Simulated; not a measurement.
All numbers below come from DFT PBE, scalar-relativistic, plane waves, PAW. All cells share a 420 eV cutoff and Γ-centred k meshes spaced about 0.3 Å⁻¹ or finer (0.25 for metals, 2π included). No spin polarisation.

Temperature and zero-point effects are left out.

Two forms of Be3Te were relaxed alike.

A.

```
CELL_PARAMETERS angstrom
4.11205 0.00000 0.00000
-2.05603 3.56114 0.00000
0.00000 0.00000 8.99274
ATOMIC_POSITIONS crystal
Be 0.66609 0.99399 0.90458
Be 0.99399 0.32790 0.09542
Be 0.32790 0.33391 0.90458
Be 0.33391 0.00601 0.09542
Be 0.00601 0.67210 0.90458
Be 0.67210 0.66609 0.09542
Te 0.33333 0.66667 0.31252
Te 0.66667 0.33333 0.68748
```

B.

```
CELL_PARAMETERS angstrom
3.90673 0.00000 0.00000
-1.95336 3.38333 0.00000
0.00000 0.00000 13.84211
ATOMIC_POSITIONS crystal
Be 0.00000 0.00000 0.00586
Be 0.32427 0.32372 0.86315
Be 0.67628 0.00055 0.86315
Be 0.99945 0.67573 0.86315
Be 0.33602 0.99863 0.73408
Be 0.66261 0.66398 0.73408
Be 0.00137 0.33738 0.73408
Be 0.66667 0.33333 0.49165
Be 0.33333 0.66667 0.25381
Te 0.00000 0.00000 0.55604
Te 0.33333 0.66667 0.07703
Te 0.66667 0.33333 0.31591
```

Task: Which is lower in energy, and by how much?

Result: B is lower, by 152 meV/atom. A has space group P-3 (No. 147), 16.5 Å³/atom and no gap on its mesh; B has space group P3 (No. 143), 15.2 Å³/atom and no gap. Counting Be atoms around Te (those within 1.25 times the shortest such distance or 1.15 times the sum of covalent radii, 1.27 where that leaves under three; a plus sign parts nearer from farther groups; a slash parts the counts of unlike sites), A has Te 3 and B has Te 4/3+3. In A, Be is surrounded by 3 Be at 2.19–2.21 Å, 6 Be at 2.35–2.41 Å and 1 Te at 2.40 Å; around Te lie 3 Be at 2.40 Å. In B, around Be on a site of symmetry 3 lie 3 Be at 2.35 Å and 3 Te at 2.46 Å; around Be on a site of symmetry 1 lie 10 Be at 2.19–2.35 Å; around Te on its first site lie 3 Be at 2.43 Å and 3 Be at 2.79 Å; 5 more sites not described. Both come from trial cells of a structure search.

Spin–orbit coupling, which can matter for Te, is left out. The zero gap of P3 may come from the functional, which often closes small gaps, or the cell may be a true semimetal. With atoms moved at random, B came back. A had no clear such test and can be a saddle point.

Cost: of two of the runs behind this (PBE cell relaxation; inputs of 8 to 12 atoms), the shorter took 91 s of wall time and the longer 5.2 min, on one thread of Arm Neoverse V2. Launch command: `dft run input.yaml --threads 1 --pin off --max-ram 2560MiB --backend cpu --events-out ev --progress --plain --runs-dir out`. The hosts were shared, and the program was a development build.
